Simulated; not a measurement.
A free-standing 1T monolayer of SnS2, relaxed with r2SCAN: 4 runs in a plane-wave code, each a construction of maximally localised Wannier functions. The sheet's in-plane cell has a = 3.671 Å, b = 3.671 Å (γ = 120.0°), and its outermost atoms lie 2.92 Å apart along the normal. Around Sn lie 6 S at 2.57 Å; around S lie 3 Sn at 2.57 Å. Computed, not measured; no magnetism was allowed, and whether the structure is a known phase isn't checked.

```
Sn S
1.0
     3.67058    0.00000    0.00000
    -1.83529    3.17882    0.00000
     0.00000    0.00000   29.68792
Sn S
1 2
Direct
  0.00000 0.00000 0.30315
  0.33333 0.66667 0.35239
  0.66667 0.33333 0.25392
```
Two periodic directions, a and b.

Windows count from the top of the filled bands; a dash means that no such window was set (without an outer window there is no disentanglement).

```tsv
functional	SCF mesh	trial orbitals	functions	mesh	window (eV)	frozen (eV)	Ω total (Å²)	Ω invariant (Å²)	largest spread (Å²)	least projectability	interpolation miss of the model's filled bands (eV, to the nearest computed level)
PBE	6×6×1	S s, S p	8	12×12×1	–	–	12.95	11.66	1.69	0.62	0.001
r2SCAN	6×6×1	S s, S p	8	6×6×1	–	–	12.05	10.71	1.56	0.65	0.032
PBE+SOC	6×6×1	S s, S p	16	6×6×1	–	–	24.81	22.09	1.61	0.63	–
```

Problem. Estimate from these rows what the further settings give.
```csv
functional,SCF mesh,trial orbitals,functions,mesh,window (eV),frozen (eV)
PBE,6×6×1,"S s, S p",8,6×6×1,–,–
```

Solution.

| functional | SCF mesh | trial orbitals | functions | mesh | window (eV) | frozen (eV) | Ω total (Å²) | Ω invariant (Å²) | largest spread (Å²) | least projectability | interpolation miss of the model's filled bands (eV, to the nearest computed level) |
| --- | --- | --- | --- | --- | --- | --- | --- | --- | --- | --- | --- |
| PBE | 6×6×1 | S s, S p | 8 | 6×6×1 | – | – | 12.40 | 11.04 | 1.61 | 0.63 | 0.036 |

For S s, S p with PBE the spread goes 12.40 Å² (6×6×1), 12.95 Å² (12×12×1): finite differences on a coarse mesh understate it.

Only the levels marked +SOC include spin-orbit coupling.

Time and hardware: 4 timed runs behind this (inputs of 3 atoms) needed 3.4 to 24 s of wall time each, on 4 threads of Arm Neoverse V1. Launch command: `dft run input.yaml --threads 4 --pin off --max-ram 5529MiB --backend cpu --events-out ev --progress --plain --runs-dir out`. The hosts were shared, so the times are rough. The program was a development build.
